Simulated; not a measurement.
**Ta (bcc type): a single-point run**

Wanted: a converged single-point run for Ta (bcc type), and a check of what comes out.

Computed with an electronic-structure code (DFT, LDA, PAW with the program's default frozen-core files, scalar-relativistic, unless a step's input says otherwise).

1 further run of the same task is left out (it didn't finish). Runs told in other sessions of the task aren't counted.

### Step 1. The starting structure

It takes space group Im-3m (No. 229, cubic). Conventional cell: a = 3.198 Å, b = 3.198 Å, c = 3.198 Å, α = 90.00°, β = 90.00°, γ = 90.00°. Ta (site symmetry m-3m) is surrounded by 8 Ta at 2.77 Å.

Coordinates:

```xyz
1
Lattice="-1.5989 1.5989 1.5989 1.5989 -1.5989 1.5989 1.5989 1.5989 -1.5989" Properties=species:S:1:pos:R:3 pbc="T T T"
Ta    0.0000    0.0000    0.0000
```

### Step 2. The run

Contents of input.yaml:

```yaml
crystal:
  lattice:
    - [-1.5989467467, 1.5989467467, 1.5989467467]
    - [1.5989467467, -1.5989467467, 1.5989467467]
    - [1.5989467467, 1.5989467467, -1.5989467467]
  atoms:
    - { symbol: Ta, position: [0.0, 0.0, 0.0] }
kpoints:
  mp_grid: { grid: [1, 1, 1] }
  band_path:
    path:
      - [0.0, 0.0, 0.0]
      - [0.5, -0.5, 0.5]
      - [0.0, 0.0, 0.5]
      - [0.0, 0.0, 0.0]
      - [0.25, 0.25, 0.25]
      - [0.5, -0.5, 0.5]
      - [0.25, 0.25, 0.25]
      - [0.0, 0.0, 0.5]
    npoints: 8
scf:
  occupations: { method: fermi_dirac, width: 0.05 }
  max_iter: 60
hamiltonian:
  xc: lda
  pseudopotentials: { kind: paw }
output:
  forces: true
  stress: true
  eigenvalues: true
  populations: true
```

Started as:

```sh
$ dft run input.yaml --threads 1 --pin off --max-ram 2048MiB --backend cpu --events-out ev --progress --plain --runs-dir out
```

What happens when this is run?

The run converged and reported no error. It gives a pressure of 157 GPa, which is large; a structure far from rest gives such values too, whatever the setting.

In the input, kpoints.mp_grid.grid is [1, 1, 1]. One k-point can't sample the Brillouin zone of so small a cell.

The test: set kpoints.mp_grid.grid to [16, 16, 16].

Cost: of two timed runs behind this, the shorter took 0.63 s of wall time and the longer 2 s, on one thread of Intel Xeon Platinum 8259CL (Skylake/Cascade Lake). The hosts were shared, and the program was a development build.
